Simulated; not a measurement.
Computed with DFT PBE, scalar-relativistic, plane waves, PAW. Settings: cutoff 420 eV, Γ-centred meshes spaced at most about 0.3 Å⁻¹, and about 0.25 Å⁻¹ or finer for metals (2π included), Gaussian smearing. No spin polarisation.

Each guess is relaxed in cell and atoms at zero pressure, on a coarse mesh first where it starts far from rest and then on a converged one. The steps can't lower the symmetry of the start, but it can rise. Energies are static (0 K, no zero-point motion).

Two unrelaxed guesses for Si₂P₃:

A.

```yaml
crystal:
  lattice:
    - [4.25195, 0.00000, 0.00000]
    - [-2.12598, 3.68230, 0.00000]
    - [0.00000, 0.00000, 5.27389]
  atoms:
    - { symbol: Si, position: [0.00000, 0.00000, 0.00000] }
    - { symbol: Si, position: [0.33333, 0.66667, 0.50000] }
    - { symbol: P, position: [0.66667, 0.33333, 0.24227] }
    - { symbol: P, position: [0.66667, 0.33333, 0.75773] }
    - { symbol: P, position: [0.00000, 0.00000, 0.50000] }
```

B.

```yaml
crystal:
  lattice:
    - [-2.28440, 2.28440, 4.42110]
    - [2.28440, -2.28440, 4.42110]
    - [2.28440, 2.28440, -4.42110]
  atoms:
    - { symbol: Si, position: [0.21362, 0.21362, 0.00000] }
    - { symbol: Si, position: [0.78638, 0.78638, 0.00000] }
    - { symbol: P, position: [0.75000, 0.25000, 0.50000] }
    - { symbol: P, position: [0.25000, 0.75000, 0.50000] }
    - { symbol: P, position: [0.00000, 0.00000, 0.00000] }
```

Question: Do they relax into the same structure? If not, which is lower?

Answer: No. B ends lower, by 73 meV/atom. A: P-6m2 at 16.5 Å³/atom → P-6m2 at 18.0 Å³/atom; B: I4/mmm at 18.5 Å³/atom → I4/mmm at 23.5 Å³/atom. Counting P atoms around Si (those within 1.25 times the shortest such distance or 1.15 times the sum of covalent radii; a plus sign parts nearer from farther groups; a slash parts the counts of unlike sites), the end of A has Si 3/6 and the end of B has Si 1+4. End of A. Conventional cell: a = 3.714 Å, c = 7.522 Å. Around Si on its first site lie 6 P at 2.49 Å; around Si on its second site lie 3 P at 2.14 Å; P on a site of symmetry 3m is surrounded by 3 Si at 2.49 Å and 1 P at 2.53 Å; 1 more site not described. End of B. Conventional cell: a = 4.431 Å, c = 11.975 Å. Around Si lie 1 P at 2.15 Å and 4 P at 2.37 Å; around P on a site of symmetry -4m2 lie 4 Si at 2.37 Å; P on a site of symmetry 4/mmm has 2 Si at 2.15 Å.

Ends held by symmetry can be saddle points. Neither end is the lowest form computed: that has space group P-3m1 (No. 164) and lies 0.57 eV/atom below the better end. Even the lowest of the cells shown lies +0.47 eV/atom against the elements. No dispersion correction is applied, so the spacing and binding between layers, chains or molecules are poorly described (P-6m2), and this can change margins and order among such cells. In I4/mmm, P-6m2 an odd number of electrons in the primitive cell allows no gap without spin; a larger cell or a magnetic state could open one. Some candidate types were left out of the draw beforehand, so a known form may be missing.
